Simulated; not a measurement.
This Be3ZnTe4 structure is the end of a relaxation. The cell was found from a structure generator's guess, not taken from experiment.

All numbers below come from an electronic-structure code, DFT PBE, scalar-relativistic, plane waves, PAW. Cutoff 420 eV, Γ-centred mesh, Gaussian smearing, no spin polarisation.

```yaml
crystal:
  lattice:
    - [5.79558, 0.00000, 0.00000]
    - [0.00000, 5.79558, 0.00000]
    - [0.00000, 0.00000, 5.79558]
  atoms:
    - { symbol: Be, position: [0.50000, 0.50000, 0.00000] }
    - { symbol: Be, position: [0.50000, 0.00000, 0.50000] }
    - { symbol: Be, position: [0.00000, 0.50000, 0.50000] }
    - { symbol: Zn, position: [0.00000, 0.00000, 0.00000] }
    - { symbol: Te, position: [0.73935, 0.73935, 0.73935] }
    - { symbol: Te, position: [0.73935, 0.26065, 0.26065] }
    - { symbol: Te, position: [0.26065, 0.73935, 0.26065] }
    - { symbol: Te, position: [0.26065, 0.26065, 0.73935] }
```

Energies over the elements count from the elements' standard structures at the same level, with no fitted energy shifts.

Problem. What space group does it have?

Solution. P-43m (No. 215), with Be and Zn ordered on zinc blende sites. Conventional cell: a = 5.796 Å. Around Be lie 4 Te at 2.48 Å; Zn is surrounded by 4 Te at 2.62 Å; around Te lie 3 Be at 2.48 Å and 1 Zn at 2.62 Å.

Problem. What is its formation energy per atom?

Solution. −0.367 eV/atom. A negative formation energy is needed for stability but isn't enough: competing phases decide.

Problem. Is it a metal?

Solution. No, the gap on the 6×6×6 mesh is 1.88 eV.

The last run used a 6×6×6 mesh for its 8-atom cell and Gaussian smearing of 0.02 eV. These runs have no spin–orbit coupling, which can matter for Te. Kohn–Sham gaps at this level usually fall short of measured ones. The missing spin–orbit coupling can work the other way here. The reference form of Te is held partly by dispersion forces, which this level lacks. A structure relaxed within its symmetry needn't be a true minimum.

Wall times with 8 atoms in the input, where recorded: PBE single point, 3.7 s; PBE cell relaxation (2 runs), 22 to 40 s each. They ran on one thread of Intel Xeon 6975P-C (Granite Rapids). Launch command: `dft run input.yaml --threads 1 --pin off --max-ram 2560MiB --backend cpu --events-out ev --progress --plain --runs-dir out`. This isn't a like-for-like benchmark. The hosts were shared, and the program was a development build.
